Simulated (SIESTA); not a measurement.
Runs of SIESTA 5.4.2 on TiBr2. The structure is cubic, space group Fm-3m (No. 225). The conventional cell has a = 6.759 Å, b = 6.759 Å, c = 6.759 Å, α = 90.00°, β = 90.00°, γ = 90.00°. Ti (site symmetry m-3m) is surrounded by 8 Br at 2.93 Å. Around Br (site symmetry -43m) lie 4 Ti at 2.93 Å. The cell comes from a database or a generator and needn't be the stable form of this composition.

| task | level | potentials or basis | U | cell | hubbard projector method | optimiser | force tolerance | broadening (eV) | window from (eV) | gap on the mesh (eV) | pressure (GPa) | moment (μB) |
| --- | --- | --- | --- | --- | --- | --- | --- | --- | --- | --- | --- | --- |
| relaxation of cell and atoms | PBEsol+U | PseudoDojo 0.4 standard (PBEsol files), DZP (energy shift 0.002 Ry) | Ti d U = 4 eV | relaxed | 1 | CG | 0.01 eV/Å | - | - | (b) | 0.0 | 2.00 |
| density of states | PBE+U | PseudoDojo 0.4 standard (PBE files), TZP (energy shift 0.002 Ry) | Ti d U = 3 eV | as given | 1 | - | - | 0.1 eV | -15 eV | 3.20 | (a) | 2.00 |
| atomic charges | PBE+U | PseudoDojo 0.4 standard (PBE files), SZP (energy shift 0.002 Ry) | Ti d U = 6 eV | as given | 1 | - | - | - | - | 3.45 | 5.2 | 2.00 |
| single point | LDA | PseudoDojo 0.4 standard (LDA files), DZ (energy shift 0.002 Ry) | - | as given | - | - | - | - | - | 0.40 | -6.1 | 2.00 |

Alike in all rows: spin collinear, ferromagnetic start; k mesh 6 × 6 × 6; smearing fermi-dirac 0.05 eV; grid cutoff 800 Ry; energy shift 0.002 Ry.

Task: Fill in the values left out.

Result: (a) 2.3; (b) 3.17.

Caveats: the basis of atomic orbitals isn't converged, which shifts pressures, moduli and gaps; semicore shells carry a single zeta, which can move pressures by several GPa and volumes by a few percent (some runs); the basis has no polarisation orbitals (some runs).

A k mesh can miss the band edges, and the runs leave out spin-orbit coupling on Br.

Not every run made on this cell is shown here.

Cost: 4 timed runs behind this (inputs of 3 atoms) needed 33 s to 6 min of wall time each, on one thread of AMD EPYC 7B13 (Zen 3). Among them: LDA single point, 33 s; PBEsol+U cell relaxation, 6 min. Launch command: `siesta < TiBr2.fdf > TiBr2.out 2>&1`. This isn't a like-for-like benchmark. The hosts were shared with other jobs.
